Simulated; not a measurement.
This trial cell of Si3Br was written down by chemical analogy (P-3m1, No. 164). Its size is a guess.

Space group P-3m1 (No. 164). a = 3.850 Å, b = 3.850 Å, c = 14.500 Å, α = 90.00°, β = 90.00°, γ = 120.00°
| atom | site | symmetry | x | y | z |
| --- | --- | --- | --- | --- | --- |
| Si | 2d | 3m. | 0.6667 | 0.3333 | 0.2434 |
| Si | 2d | 3m. | 0.3333 | 0.6667 | 0.1897 |
| Si | 2d | 3m. | 0.3333 | 0.6667 | 0.0269 |
| Br | 2d | 3m. | 0.6667 | 0.3333 | 0.3979 |

These are results of DFT PBE, scalar-relativistic, plane waves, PAW, not measurements. Cutoff 420 eV, Gaussian smearing, Γ-centred meshes. Cell and atoms relax first on a coarse mesh, the cell is then made exact in the group found at 0.06 to 0.08 Å, and last on a converged mesh; the steps can't lower the symmetry of their start. No spin polarisation.

A guess keeps its type if space group and coordination stay and the shape of the cell changes little (axis ratios within about 15 %, angles within 6°); the volume may change.

Q: Will the relaxed cell still be of the starting type?

A: It keeps its type. The symmetry stays P-3m1 (No. 164). The volume per atom grows by 7.4 %, from 23.3 to 25.0 Å³. The shortest distance stays 2.24 Å (Si–Br). The ratio c/a of the conventional cell changes by a factor of 1.04. Counting neighbours within 15 % of an atom's shortest distance, the start has Br 1, Si 4 and the end Br 1, Si 4.

The last run used a 12×12×2 mesh (in the run's order of axes) for its 8-atom cell and Gaussian smearing of 0.02 eV. Weakly bound directions are ill-defined at this level, which has no dispersion term. A later test with randomly moved atoms came back to the same energy, though modes that don't fit the test's cell weren't probed.

Cost: of two of the runs behind this (PBE cell relaxation; inputs of 8 atoms), the shorter took 19 s of wall time and the longer 99 s, on one thread of Intel Xeon at 2.7 GHz. Launch command: `dft run input.yaml --threads 1 --pin off --max-ram 2560MiB --backend cpu --events-out ev --progress --plain --runs-dir out`. The hosts were shared, and the program was a development build.
